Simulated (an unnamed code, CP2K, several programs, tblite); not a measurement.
Energy against volume for YN (NiAs type), at fixed shape and fractional coordinates, computed by several methods (PBE and r2SCAN, where shown, with plane waves in the unnamed code); the cell shown is that of r2SCAN. With free coordinates or axes held, a curve is too stiff, and on another method's shape its minimum isn't the method's own volume. The symmetry is P6_3/mmc (No. 194, hexagonal); a = 3.402 Å, c = 5.972 Å in the conventional setting, 14.97 Å³ an atom. Y has 6 N at 2.47 Å; N has 6 Y at 2.47 Å. The structure was generated, not taken from experiment, and needn't be the ground state; spin polarisation is off. Energies count from each curve's lowest point; fits are third-order Birch-Murnaghan.

```
Y N
1.0
     3.40230    0.00000    0.00000
    -1.70115    2.94648    0.00000
     0.00000    0.00000    5.97160
Y N
2 2
Cartesian
  0.0000 0.0000 0.0000
  0.0000 0.0000 2.9858
  0.0000 1.9643 1.4929
  1.7012 0.9822 4.4787
```

Q: PBE/DZVP (CP2K), on the shape of the cell shown, gives
```tsv
V (Å³/atom)	E (meV/atom)
13.170	151.01
14.068	39.51
14.966	0.00
15.864	13.49
16.762	65.93
```
What equilibrium volume and bulk modulus follow?

A: V₀ = 15.15 Å³ an atom and B₀ = 148 GPa.

Q: PBE, on the shape of its own relaxed cell, gives
```tsv
V (Å³/atom)	E (meV/atom)
14.207	27.65
14.661	6.57
15.114	0.00
15.568	5.90
16.021	22.44
```
What equilibrium volume and bulk modulus follow?

A: V₀ = 15.11 Å³ an atom and B₀ = 146 GPa.

light PBE (260 eV, its own mesh), on the shape of the cell shown:
```
V (Å³/atom)  E (meV/atom)
     13.769         75.09
     14.367         21.89
     14.966          6.71
     15.565          0.00
     16.163         16.46
     16.762         55.72
```
The points scatter about a smooth fit, as a low cutoff and a light mesh can make them, so no fit is quoted.

r2SCAN, on the shape of its own relaxed cell:
```
V (Å³/atom)  E (meV/atom)
     14.068         29.32
     14.517          6.97
     14.966          0.00
     15.415          6.25
     15.864         23.83
```
V₀ = 14.97 Å³ an atom and B₀ = 157 GPa.

GFN1-xTB (tblite), on the shape of the cell shown, as a cluster of 72 atoms at the zone centre:
```tsv
V (Å³/atom)	E (meV/atom)
13.170	298.55
14.068	171.49
14.966	87.86
15.864	33.62
16.762	0.00
```
This method gives a far smaller gap than DFT in a full basis, or none.
The lowest point is an end point, so the minimum isn't bracketed.

The runs are scalar-relativistic, without spin-orbit coupling.

Wall time of the runs, where recorded: PBE single point in the unnamed code (11 runs, 4 atoms), 0.41 to 1.3 s each on 2 threads; r2SCAN single point in the unnamed code (5 runs, 4 atoms), 2.8 to 3.5 s each on 2 threads. They ran on Arm Neoverse V2. Each time covers all that its run computed. The hosts were shared with other jobs. The unnamed code was a development build.
